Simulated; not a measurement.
InGaBi2, ordered on the zincblende lattice (P-4m2) with 4 atoms a cell: a band-structure calculation in a plane-wave code (PBE). The geometry is the r2SCAN minimum.

input.yaml:
```yaml
crystal:
  lattice:
    - [4.643552364, 0.0, 0.0]
    - [0.0, 4.643552364, 0.0]
    - [0.0, 0.0, 6.5464243985]
  atoms:
    - { symbol: Ga, position: [0.0, 0.0, 0.0] }
    - { symbol: Bi, position: [0.0, 0.5, 0.2336983547] }
    - { symbol: In, position: [0.5, 0.5, 0.5] }
    - { symbol: Bi, position: [0.5, 0.0, 0.7663016453] }
kpoints:
  mp_grid: { grid: [6, 6, 4] }
  band_path:
    path:
      - [[0.0, 0.0, 0.0], [0.0, 0.5, 0.0], [0.5, 0.5, 0.0], [0.0, 0.0, 0.0], [0.0, 0.0, 0.5], [0.0, 0.5, 0.5], [0.5, 0.5, 0.5], [0.0, 0.0, 0.5]]
      - [[0.0, 0.5, 0.0], [0.0, 0.5, 0.5]]
      - [[0.5, 0.5, 0.0], [0.5, 0.5, 0.5]]
    npoints: 10
hamiltonian:
  xc: pbe
scf:
  occupations: { method: fermi_dirac, width: 0.02 }
  n_extra_bands: 5
output:
  forces: true
  stress: true
  eigenvalues: true
```

Main lines of the log:
```
Pseudopotential: Ga, paw, valence charge 13, recommended cutoff 420 eV (normal)
Pseudopotential: Bi, paw, valence charge 15, recommended cutoff 420 eV (normal)
Pseudopotential: In, paw, valence charge 13, recommended cutoff 420 eV (normal)
Functional definition: PBE
Crystal: 4 atoms, lattice volume = 141.158 Å³
Basis set: ecut = 420 eV, 2757 PW (Γ)
Bands: 33, of which v1, the nominal top of the filled ones, is band 28 counted from 1 (27 counted from 0)
Symmetry: 8 space group operations
Space group: P-4m2 (ITA 115)
k-points: 30 of 144 (time reversal used)
SCF iter   1: HF=-34173.866279 eV  Δρ=1.34e-3  dr2=6.39e-3
SCF iter   2: HF=-34173.866459 eV  Δρ=4.78e-4  dr2=9.27e-4
SCF iter   3: HF=-34173.866362 eV  Δρ=3.04e-4  dr2=2.20e-4
SCF iter   4: HF=-34173.866280 eV  Δρ=8.00e-5  dr2=1.41e-5
SCF iter   5: HF=-34173.866255 eV  Δρ=2.46e-5  dr2=1.22e-6
SCF iter   6: HF=-34173.866255 eV  Δρ=5.44e-6  dr2=6.82e-8
SCF 1 converged in 6 iterations: F = -34173.866255 eV  dr2 = 6.82e-8
Free energy (F): -34173.866255 eV
Internal energy: -34173.864984 eV  (E = F + TS)
E sigma→0 (E₀):  -34173.865620 eV
Entropy (-TS):   -0.001271 eV (-0.318 meV/atom)
Fermi energy:    7.256678 eV
--- Forces (eV/Å), atoms counted from 1 ---
  atom   1  Ga      0.00000      0.00000      0.00000
  atom   2  Bi      0.00000      0.00000    -0.01843
  atom   3  In      0.00000      0.00000      0.00000
  atom   4  Bi      0.00000      0.00000      0.01843
--- Stress (GPa, compression-positive) ---
        1.585018       0.000000       0.000000
        0.000000       1.585018       0.000000
        0.000000       0.000000       1.548489
  P = ⅓ Tr σ = 1.5728 GPa (15.728 kbar)
--- Band table (eV; the first three rows and the last of 30) ---
  k-point 0: bands = […, 1.1612, 5.0369, 5.0369, 5.3993, 7.2808, 7.3602, 7.3602, 8.3905, 8.4394, 10.1223, …]
  k-point 1: bands = […, 1.6707, 4.3681, 5.2383, 5.2383, 6.8022, 6.8022, 8.1308, 8.3230, 9.0050, 9.5843, …]
  k-point 2: bands = […, 2.7506, 3.0215, 5.6427, 5.6427, 6.1375, 6.1375, 8.3895, 8.6480, 9.2699, 9.6176, …]
  k-point 29: bands = […, 0.8128, 1.6973, 4.3984, 4.5248, 4.6590, 4.6590, 10.5582, 10.6577, 10.7785, 10.7785, …]
```

The rows of the band table are 0: (0, 0, 0) = Γ, 1: (0, 0, 1/4), 2: (0, 0, -1/2) = Z, 29: (-1/2, -1/2, -1/2) = A.

Levels along the path, in eV from the valence top (v1 is the last filled band, c1 the first empty one):
```tsv
point	distance (1/Å)	v3	v2	v1	c1	c2
Γ	0.00	-1.96	-0.08	0.00	0.00	1.03
·	0.34	-1.99	-1.16	-0.27	0.63	1.38
X	0.68	-2.65	-1.33	-0.90	1.04	1.81
·	1.01	-2.43	-2.24	-1.91	1.82	1.90
M	1.35	-2.27	-2.27	-2.16	0.90	1.05
·	1.83	-2.74	-1.44	-1.41	1.30	1.92
Γ	2.31	-1.96	-0.08	0.00	0.00	1.03
·	2.55	-2.12	-0.56	-0.56	0.77	0.96
Z	2.79	-1.72	-1.22	-1.22	1.03	1.29
·	3.13	-1.64	-1.52	-1.04	0.79	1.26
R	3.47	-1.02	-1.02	-0.83	-0.49	-0.11
·	3.80	-2.67	-1.67	-1.62	1.59	1.80
A	4.14	-2.84	-2.70	-2.70	3.20	3.30
·	4.62	-2.76	-1.19	-0.96	1.38	1.46
Z	5.10	-1.72	-1.22	-1.22	1.03	1.29
X	5.10	-2.65	-1.33	-0.90	1.04	1.81
·	5.29	-2.25	-1.32	-0.88	0.71	1.32
·	5.53	-1.14	-1.13	-0.83	-0.37	-0.01
R	5.58	-1.02	-1.02	-0.83	-0.49	-0.11
M	5.58	-2.27	-2.27	-2.16	0.90	1.05
·	5.72	-2.37	-2.37	-2.36	1.28	1.37
·	5.96	-2.79	-2.67	-2.67	2.84	2.87
A	6.06	-2.84	-2.70	-2.70	3.20	3.30
```

With PBE the bands overlap by 0.49 eV (counted from 1, band 28 peaks at Γ and band 29 bottoms out at R): no gap. At this geometry PBE finds +1.57 GPa, compression counted positive: its own equilibrium volume is larger.

The calculation is spin-unpolarised, and the structure need not be a phase that has been made.

No spin-orbit coupling is included; it can move band edges with weight on the heavy atoms by tenths of an eV.

Where bands overlap, v1 and c1 are numbered by the electron count and aren't everywhere filled or empty.

Where bands overlap the cell is a metal at that level, and these k meshes limit energies, forces and stress. Overlaps of a few tenths of an eV in semilocal functionals can be an artefact that a hybrid or GW lifts.

Wall-clock times with 4 atoms in the input: PBE band structure, 17 s; PBE relaxation, 43 s; r2SCAN relaxation, 89 s. They ran on 2 threads (processor not recorded). This isn't a like-for-like benchmark. The program was a development build.
